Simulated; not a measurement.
The calculation used DFT PBE, scalar-relativistic, plane waves, PAW, and for the lanthanide a 4f-in-core norm-conserving potential. Settings: cutoff 660 eV, Γ-centred meshes spaced at most about 0.3 Å⁻¹, and about 0.25 Å⁻¹ or finer for metals (2π included), Gaussian smearing. No spin polarisation in the final relaxations.

Temperature and zero-point effects are left out.

Two forms of PrZrPd were relaxed alike.

A.

```xyz
6
Lattice="4.7392 0.0000 0.0000 -2.3696 4.1043 0.0000 0.0000 0.0000 7.5848" Properties=species:S:1:pos:R:3 pbc="T T T"
Pr    0.0000    0.0000    0.0000
Pr    0.0000    0.0000    3.7924
Zr    0.0000    2.7362    5.6886
Zr    2.3696    1.3681    1.8962
Pd    0.0000    2.7362    1.8962
Pd    2.3696    1.3681    5.6886
```

B.

```xyz
3
Lattice="4.5328 0.0000 0.0000 -2.2664 3.9255 0.0000 0.0000 0.0000 4.3898" Properties=species:S:1:pos:R:3 pbc="T T T"
Pr    2.2664    1.3085    0.0000
Zr    0.0000    0.0000    2.1949
Pd    0.0000    2.6170    2.1949
```

Problem. Which would you expect to be lower, and how large is the difference?

Solution. B is lower, by 15 meV/atom. A has space group P6_3/mmc (No. 194), 24.6 Å³/atom and no gap on its mesh; B has space group P-6m2 (No. 187), 26.0 Å³/atom and no gap. Counting all near atoms (those within 1.25 times the shortest distance at each site; a plus sign parts nearer from farther groups), A has Pr 12+2, Zr 3+6, Pd 3+6 and B has Pr 12, Zr 3, Pd 3. The lower one is the more open, so pressure narrows the difference. In A, Pr is surrounded by 6 Pd at 3.33 Å, 6 Zr at 3.33 Å and 2 Pr at 3.79 Å; Zr has 3 Pd at 2.74 Å and 6 Pr at 3.33 Å; Pd is surrounded by 3 Zr at 2.74 Å and 6 Pr at 3.33 Å. In B, Pr is surrounded by 6 Zr at 3.42 Å, 6 Pd at 3.42 Å and 8 Pr at 4.39–4.53 Å; Zr is surrounded by 3 Pd at 2.62 Å and 6 Pr at 3.42 Å; Pd has 3 Zr at 2.62 Å and 6 Pr at 3.42 Å. Both come from invented guesses.

Cells relaxed within their symmetry can be saddle points.

The lanthanide is trivalent by construction, without f bands, f moments or other valences.

Of two of the runs behind this (PBE cell relaxation; inputs of 3 to 6 atoms), the shorter took 4.9 min of wall time and the longer 10 min, on one thread of Intel Xeon at 2.5 GHz (Skylake/Cascade Lake). Launch command: `dft run input.yaml --threads 1 --pin off --max-ram 2560MiB --backend cpu --events-out ev --progress --plain --runs-dir out`. The hosts were shared, and the program was a development build.
